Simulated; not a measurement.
Recipe of this trial structure of Pd3PtSe4: species swapped into a database cell of Sm3DyS4 (Pmmm, No. 47), with Pd on the Sm sites, Pt on the Dy sites and Se on the S sites. Its size is a rough estimate.

```cif
data_structure
_symmetry_space_group_name_H-M 'Pmmm'
_symmetry_Int_Tables_number 47
_cell_length_a 3.7692
_cell_length_b 5.3438
_cell_length_c 7.5606
_cell_angle_alpha 90.000
_cell_angle_beta 90.000
_cell_angle_gamma 90.000
_cell_volume 152.28
loop_
_atom_site_label
_atom_site_type_symbol
_atom_site_symmetry_multiplicity
_atom_site_Wyckoff_symbol
_atom_site_fract_x
_atom_site_fract_y
_atom_site_fract_z
_atom_site_occupancy
Pd1 Pd 2 t 0.50000 0.50000 0.25321 1
Pd2 Pd 1 c 0.00000 0.00000 0.50000 1
Pt1 Pt 1 a 0.00000 0.00000 0.00000 1
Se1 Se 1 g 0.00000 0.50000 0.50000 1
Se2 Se 2 s 0.50000 0.00000 0.75848 1
Se3 Se 1 e 0.00000 0.50000 0.00000 1
```

Level of theory: DFT PBE, scalar-relativistic, plane waves, PAW. Cutoff 420 eV, Gaussian smearing, Γ-centred meshes. Cell and atoms relax first on a coarse mesh, the cell is then made exact in the group found at 0.06 to 0.08 Å, and last on a converged mesh; the steps can't lower the symmetry of their start. No spin polarisation.

A guess keeps its type if space group and coordination stay and the shape of the cell changes little (axis ratios within about 15 %, angles within 6°); the volume may change.

Question: Will the relaxed cell still be of the starting type?

Answer: It keeps its type. The symmetry stays Pmmm (No. 47). The volume per atom shrinks by 2.5 %, from 19.0 to 18.6 Å³. The shortest distance goes from 2.62 Å (Pt–Se) to 2.58 Å (Pt–Se). Counting neighbours within 15 % of an atom's shortest distance, the start has Pd 6, Pt 6, Se 6 and the end Pd 6, Pt 6, Se 6.

Formation energies are uncorrected and refer to the elements' standard structures at the same level.

Question: At what energy does it end?

Answer: −0.17 eV/atom.

The last run used an 8×6×4 mesh (in the run's order of axes) for its 8-atom cell and Gaussian smearing of 0.10 eV. Spin–orbit coupling, which can matter for Pt, is left out. The reference form of Se is held partly by dispersion forces, which this level lacks. Symmetry constrained the relaxation, so the result can be a saddle point. Another cell of the same search, in P4_2/m, lies 159 meV/atom lower, so this cell isn't the stable form at this level.

Wall time of the runs, where recorded: PBE single point (2 runs, 8 atoms), 23 s each; PBE cell relaxation (4 runs, 8 to 16 atoms), 33 s to 5.1 min each. They ran on one thread of AMD EPYC 9R45 (Zen 5). Launch command: `dft run input.yaml --threads 1 --pin off --max-ram 2560MiB --backend cpu --events-out ev --progress --plain --runs-dir out`. The times give a sense of scale, and aren't a controlled comparison. The hosts were shared, and the program was a development build.
